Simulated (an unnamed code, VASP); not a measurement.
**One calculation of GaN, two programs**

```xyz
4
Lattice="3.2067 0.0000 0.0000 -1.6033 2.7770 0.0000 0.0000 0.0000 32.6000" Properties=species:S:1:pos:R:3 pbc="T T T"
Ga    0.0000    1.8514   14.5234
Ga    0.0000    1.8514   18.0766
N     1.6033    0.9257   14.5097
N     0.0000    0.0000   18.0903
```

Alike in both runs: functional PBE; dispersion D3(BJ); k mesh 12 × 12 × 1; occupations gaussian, width 0.02 eV; no spin polarisation.

The unnamed code relaxed the structure, and its values are those at the end. VASP's run is a single point on that final structure, the one shown.

```csv
,VASP,unnamed code
version,VASP 6.6.1,unnamed code
potentials or method,"VASP PAW PBE potentials, release 64 (Ga_d, N)","scalar-relativistic, plane waves, PAW"
plane-wave cutoff (eV),520,420
valence electrons in the cell,36,36
```

```tsv
	VASP	unnamed code	unnamed code less VASP
gap on the k mesh at the Fermi level (eV)	1.84	1.84	-0.002
least direct gap on the mesh (eV)	2.13	2.11	-0.012
```

The unnamed code warned: «stress_scf_threshold_loose».

A hybrid or GW would open this gap; PBE tends to underestimate it.
